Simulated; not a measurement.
# TeP (P1): convergence with wavefunction cutoff

Aim: find how far wavefunction cutoff must go before the results for TeP settle, at PBE. This setting moves, with any that are tied to it; all else stays.

Program: an electronic-structure code. These are calculated values, not measurements. Logs are shortened: lines on timing, memory, paths and dates and some standing lists are left out, and cuts for length are marked.

**1. The cell of the first run**

The typed cell holds 2 atoms: a = 4.387 Å, b = 4.387 Å, c = 4.387 Å, α = 103.02°, β = 103.02°, γ = 123.34°.

The cell was built by a generator and needn't be a form met in nature.

The cell isn't the ideal one: atoms moved at random, drawn with an rms of 0.05 Å.

**2. With wavefunction cutoff 200 eV**

Input file input.yaml:

```yaml
crystal:
  lattice:
    - [-2.73042735, 2.73042735, 2.08195085]
    - [2.73042735, -2.73042735, 2.08195085]
    - [2.73042735, 2.73042735, -2.08195085]
  atoms:
    - { symbol: Te, position: [0.005459, -0.009088, 0.000829] }
    - { symbol: P, position: [0.514958, 0.505024, 0.008071] }
hamiltonian:
  xc: pbe
  pseudopotentials: { kind: paw }
kpoints:
  mp_grid: { grid: [6, 6, 5] }
scf:
  occupations: { method: gaussian, width: 0.05 }
output:
  forces: true
  stress: true
  eigenvalues: true
basis:
  ecutwfc: "200 eV"
```

Potentials or basis: built-in PAW.

The run is started by

```sh
> dft run input.yaml --threads 2 --pin off --max-ram 5632MiB --backend cpu --events-out ev --progress --plain --runs-dir out
```

Wall time 1.9 s (2 threads of Arm Neoverse V2, shared host); peak memory 0.3 GiB.

Results:

| Quantity | Value |
| --- | --- |
| Free energy | -7723.0383 eV |
| Pressure | 28.8 GPa |
| Largest force | 2.337 eV/Å |
| Band gap on the k mesh | none (metal or under the smearing width) |

**3. With wavefunction cutoff 250 eV**

Edit input.yaml of step 2 so:

```diff
@@ -20,2 +20,2 @@
 basis:
-  ecutwfc: "200 eV"
+  ecutwfc: "250 eV"
```

Potentials or basis: built-in PAW.

The run is started by

```sh
> dft run input.yaml --threads 2 --pin off --max-ram 5632MiB --backend cpu --events-out ev --progress --plain --runs-dir out
```

Wall time 2.3 s (2 threads of Arm Neoverse V2, shared host); peak memory 0.32 GiB.

What came out:

| Property | Result |
| --- | --- |
| Free energy | -7730.1746 eV |
| Pressure | 29.0 GPa |
| Largest force | 2.444 eV/Å |
| Band gap on the k mesh | none (metal or under the smearing width) |

**4. With wavefunction cutoff 300 eV**

Edit input.yaml of step 3 so:

```diff
@@ -20,2 +20,2 @@
 basis:
-  ecutwfc: "250 eV"
+  ecutwfc: "300 eV"
```

The run is started by

```sh
> dft run input.yaml --threads 2 --pin off --max-ram 5632MiB --backend cpu --events-out ev --progress --plain --runs-dir out
```

Wall time 3 s (2 threads of Arm Neoverse V2, shared host); peak memory 0.34 GiB.

Results:

| Property | Result |
| --- | --- |
| Free energy | -7731.1114 eV |
| Pressure | 29.0 GPa |
| Largest force | 2.429 eV/Å |
| Band gap on the k mesh | none (metal or under the smearing width) |

**5. With wavefunction cutoff 350 eV**

Edit input.yaml of step 4 so:

```diff
@@ -20,2 +20,2 @@
 basis:
-  ecutwfc: "300 eV"
+  ecutwfc: "350 eV"
```

The run is started by

```sh
> dft run input.yaml --threads 2 --pin off --max-ram 5632MiB --backend cpu --events-out ev --progress --plain --runs-dir out
```

Wall time 3.7 s (2 threads of Arm Neoverse V2, shared host); peak memory 0.36 GiB.

What came out:

| Item | Value |
| --- | --- |
| Free energy | -7731.2070 eV |
| Pressure | 28.9 GPa |
| Largest force | 2.422 eV/Å |
| Band gap on the k mesh | none (metal or under the smearing width) |

**6. With wavefunction cutoff 400 eV**

Edit input.yaml of step 5 so:

```diff
@@ -20,2 +20,2 @@
 basis:
-  ecutwfc: "350 eV"
+  ecutwfc: "400 eV"
```

Potentials or basis: built-in PAW.

The run is started by

```sh
> dft run input.yaml --threads 2 --pin off --max-ram 5632MiB --backend cpu --events-out ev --progress --plain --runs-dir out
```

Wall time 4.9 s (2 threads of Arm Neoverse V2, shared host); peak memory 0.38 GiB.

The run converged. Its results:

- Free energy: -7731.2155 eV
- Pressure: 28.9 GPa
- Largest force: 2.423 eV/Å
- Band gap on the k mesh: none (metal or under the smearing width)

**7. With wavefunction cutoff 450 eV**

Edit input.yaml of step 6 so:

```diff
@@ -20,2 +20,2 @@
 basis:
-  ecutwfc: "400 eV"
+  ecutwfc: "450 eV"
```

The run is started by

```sh
> dft run input.yaml --threads 2 --pin off --max-ram 5632MiB --backend cpu --events-out ev --progress --plain --runs-dir out
```

Run time: 5.4 s. Hardware: 2 threads of Arm Neoverse V2, shared host; peak memory 0.4 GiB.

It converged, with:

```
Free energy            : -7731.2173 eV
Pressure               : 28.9 GPa
Largest force          : 2.423 eV/Å
Band gap on the k mesh : none (metal or under the smearing width)
```

**8. With wavefunction cutoff 500 eV**

Edit input.yaml of step 7 so:

```diff
@@ -20,2 +20,2 @@
 basis:
-  ecutwfc: "450 eV"
+  ecutwfc: "500 eV"
```

The run is started by

```sh
> dft run input.yaml --threads 2 --pin off --max-ram 5632MiB --backend cpu --events-out ev --progress --plain --runs-dir out
```

It took 6.6 s on 2 threads of Arm Neoverse V2, shared host; peak memory 0.41 GiB.

Results (log left out):

* Free energy: -7731.2182 eV
* Pressure: 28.9 GPa
* Largest force: 2.423 eV/Å
* Band gap on the k mesh: none (metal or under the smearing width)

**9. With wavefunction cutoff 600 eV**

Edit input.yaml of step 8 so:

```diff
@@ -20,2 +20,2 @@
 basis:
-  ecutwfc: "500 eV"
+  ecutwfc: "600 eV"
```

Potentials or basis: built-in PAW.

The run is started by

```sh
> dft run input.yaml --threads 2 --pin off --max-ram 5632MiB --backend cpu --events-out ev --progress --plain --runs-dir out
```

It took 8.6 s on 2 threads of Arm Neoverse V2, shared host; peak memory 0.46 GiB.

The run converged. Its results:

```
Free energy            : -7731.2188 eV
Pressure               : 28.9 GPa
Largest force          : 2.423 eV/Å
Band gap on the k mesh : none (metal or under the smearing width)
```

**10. With wavefunction cutoff 800 eV**

Edit input.yaml of step 9 so:

```diff
@@ -20,2 +20,2 @@
 basis:
-  ecutwfc: "600 eV"
+  ecutwfc: "800 eV"
```

Potentials or basis: built-in PAW.

The run is started by

```sh
> dft run input.yaml --threads 2 --pin off --max-ram 5632MiB --backend cpu --events-out ev --progress --plain --runs-dir out
```

What it wrote:

```text
Warning: RAYON_NUM_THREADS=2 ignored (pool sized by the plan → 2); use --threads N
Engine: dft, aarch64-unknown-linux-gnu
Pseudopotentials: kind: paw
Pseudopotential: Te, paw, valence charge 16, recommended cutoff 420 eV (normal), Te.paw
Pseudopotential: P, paw, valence charge 5, recommended cutoff 420 eV (normal), P.paw
Functional definition: PBE
  parameter kappa = 0.804
  parameter beta = 0.06672455060314922
  exchange = pbe_x(kappa = kappa, mu = beta*pi^2/3)
  correlation = pbe_c(beta = beta)
Crystal: 2 atoms, lattice volume = 62.086 Å³
Basis set: ecut = 800 eV, 3169 PW (Γ), exchange–correlation on 90×90×90 points (8 copies of the dense FFT grid, shifted against one another)
Bands: 15, of which v1, the nominal top of the filled ones, is band 11 counted from 1 (10 counted from 0)
Symmetry: 1 space group operations
Space group: P1 (ITA 1), of the structure as read, at distance tolerance 4.0e-5 Å
k-points: 92 of 180 (time reversal used)
Non-local potential: Te, projectors of the file, l = 0: 2, l = 1: 2, l = 2: 2, l = 3: 2
Non-local potential: P, projectors of the file, l = 0: 2, l = 1: 2, l = 2: 2
PAW form: soft (Blöchl's): semilocal exchange-correlation on the pseudo side does not see the compensation charge
PAW one-centre angular grid: Te, 590 points (default); XC on 64 Gauss nodes
PAW one-centre angular grid: P, 110 points (default); XC on 64 Gauss nodes
Initial density: superposition of atomic densities (neutral atoms: chi_scale 0, normalization atom), corrected by the library's trained network
Initial wavefunctions: pseudopotential atomic-orbital guess
Functional: x = pbe(κ = 0.804, μ = 0.2195149727645171), c = pbe(β = 0.06672455060314922)
SCF iter   1: F=—  HF=-7731.222147 eV  |F-HF|=—  |Δ(HF+E_count)|=         —  Δρ=5.80e-3  dr2=2.61e-2  ethr=1.77e-3  ⟨swp⟩=6.0  Hψ=9023  notcnv=0
preconditioner: auto → LDOS  [metal: Δε(μ)=0.006 eV  Ē_g=10.831 eV  σ=0.050 eV  W_gap=0.07  n_scr=12 (ndim 8)  ℏωp=15.6 eV  f_vac=0.099  D(μ)=2.20/eV (n_scr^D=16)  β→1.0]
SCF iter   2: F=—  HF=-7731.220055 eV  |F-HF|=—  |Δ(HF+E_count)|=   2.09e-3  Δρ=2.77e-3  dr2=4.37e-3  ethr=1.24e-4  ⟨swp⟩=3.0  Hψ=3240  notcnv=0  defer=32
SCF iter   3: F=—  HF=-7731.219062 eV  |F-HF|=—  |Δ(HF+E_count)|=   9.93e-4  Δρ=6.37e-4  dr2=4.14e-4  ethr=2.08e-5  ⟨swp⟩=2.5  Hψ=2299  notcnv=0  defer=32
SCF iter   4: F=—  HF=-7731.219032 eV  |F-HF|=—  |Δ(HF+E_count)|=   2.99e-5  Δρ=2.73e-4  dr2=7.00e-5  ethr=1.97e-6  ⟨swp⟩=2.3  Hψ=1987  notcnv=0  defer=32
SCF iter   5: F=—  HF=-7731.219020 eV  |F-HF|=—  |Δ(HF+E_count)|=   1.20e-5  Δρ=8.99e-5  dr2=5.64e-6  ethr=3.33e-7  ⟨swp⟩=2.9  Hψ=2384  notcnv=0  defer=32
SCF iter   6: F=—  HF=-7731.219020 eV  |F-HF|=—  |Δ(HF+E_count)|=   3.32e-7  Δρ=3.84e-5  dr2=1.10e-6  ethr=2.69e-8  ⟨swp⟩=2.0  Hψ=2317  notcnv=0  defer=32
SCF iter   7: F=-7731.219020 eV  HF=-7731.219020 eV  |F-HF|=4.39e-8  |Δ(HF+E_count)|=   8.31e-8  Δρ=1.19e-5  dr2=9.71e-8  ethr=4.76e-10  ⟨swp⟩=7.6  Hψ=8244  notcnv=0
SCF 1 converged in 7 iterations: F = -7731.219020 eV  dr2 = 9.71e-8
SCF converged after 7 iterations
Free energy (F): -7731.219020 eV
Harris-Foulkes:  -7731.219020 eV  (|F-HF|=4.39e-8)
Internal energy: -7731.216830 eV  (E = F + TS)
E sigma→0 (E₀):  -7731.217925 eV
Entropy (-TS):   -0.002190 eV (-1.095 meV/atom)
Fermi energy:    6.597195 eV
--- Per-component energies (eV) ---
  E_band       = -316.293720
  E_kinetic    = 259.816009
  E_local      = -1791.556329  (includes V_loc(G=0)·N_el)
  E_nonlocal   = -273.358926
  E_hartree    = 1022.358485
  E_xc         = -188.062685
  E_vxc        = -167.731508  (∫ρ·V_xc dr)
  E_paw        = -5232.613758  (= ΣΔE_a)
  E_vpaw       = -388.171073  (= ΣTr[D̂ρ^β])
  E_aug_tail   = 0.000022  (compensation charges beyond the density's cutoff)
  E_ewald      = -1527.799647
  E_smearing   = -0.002190  (= −TS)
  E_closure    = -0.000000  (closes the sum)
  Σ components = -7731.219020   (vs F -7731.219020, Δ=0.00e0)
--- Forces (eV/Å), atoms counted from 1 ---
  atom   1  Te    -0.25773542    -0.05781373     2.40825108
  atom   2  P      0.25776379     0.05783852    -2.40825409
  max |Σ_I F_I| component: 2.84e-5 eV/Å
--- Stress (GPa, compression-positive) ---
       -0.280748      -0.093435      -0.485407
       -0.093435      -0.299064      -0.338246
       -0.485403      -0.338243      87.395527
  P = ⅓ Tr σ = 28.9386 GPa (289.386 kbar)
--- Band table (eV; the first three rows and the last of 92) ---
  k-point 0: bands = ["-31.8251", "-31.5322", "-31.5302", "-31.3150", "-31.3147", "-9.0851", "-1.4428", "1.9776", "2.8415", "2.8460", "8.1752", "8.2154", "8.5824", "10.3533", "11.5759"]
  k-point 1: bands = ["-31.8252", "-31.5319", "-31.5302", "-31.3151", "-31.3144", "-8.9856", "-1.4959", "1.7471", "1.8957", "2.9376", "8.0706", "8.7303", "9.4580", "11.3497", "11.6407"]
  k-point 2: bands = ["-31.8254", "-31.5313", "-31.5302", "-31.3152", "-31.3139", "-8.8128", "-1.5790", "0.6454", "1.5754", "3.0994", "7.8608", "9.8296", "10.2541", "11.0377", "13.4554"]
  k-point 91: bands = ["-31.8258", "-31.5314", "-31.5293", "-31.3155", "-31.3131", "-8.5261", "-1.7403", "0.8863", "1.0368", "1.1894", "8.9129", "9.6526", "9.9354", "13.1456", "13.7011"]
```

Wall time 9.6 s (2 threads of Arm Neoverse V2, shared host); peak memory 0.51 GiB.

What came out:

```yaml
Free_energy: -7731.2190 eV
Pressure: 28.9 GPa
Largest_force: 2.423 eV/Å
Band_gap_on_the_k_mesh: none (metal or under the smearing width)
```

**11. Result**

| wavefunction cutoff | energy less the tightest run, at zero smearing (meV/atom) | pressure (GPa) | largest force (eV/Å) | SCF cycles | CPU time (s) | peak memory (GiB) |
| --- | --- | --- | --- | --- | --- | --- |
| 200 eV | 4090.34 | 28.83 | 2.337 | 7 | 3.7 | 0.3 |
| 250 eV | 522.24 | 28.98 | 2.444 | 7 | 4.3 | 0.32 |
| 300 eV | 53.83 | 28.95 | 2.429 | 7 | 5.7 | 0.34 |
| 350 eV | 6.01 | 28.94 | 2.422 | 8 | 7.2 | 0.36 |
| 400 eV | 1.74 | 28.95 | 2.423 | 8 | 9.6 | 0.38 |
| 450 eV | 0.84 | 28.94 | 2.423 | 7 | 11 | 0.4 |
| 500 eV | 0.42 | 28.94 | 2.423 | 7 | 13 | 0.41 |
| 600 eV | 0.11 | 28.94 | 2.423 | 7 | 17 | 0.46 |
| 800 eV | 0.00 | 28.94 | 2.423 | 7 | 19 | 0.51 |

Against the tightest run, the energy stays within 1 meV/atom from 450 eV on; the pressure stays within 0.1 GPa from 250 eV on; the largest force stays within 0.005 eV/Å from 350 eV on. The tightest run that finished is the yardstick and may itself not be fully converged.
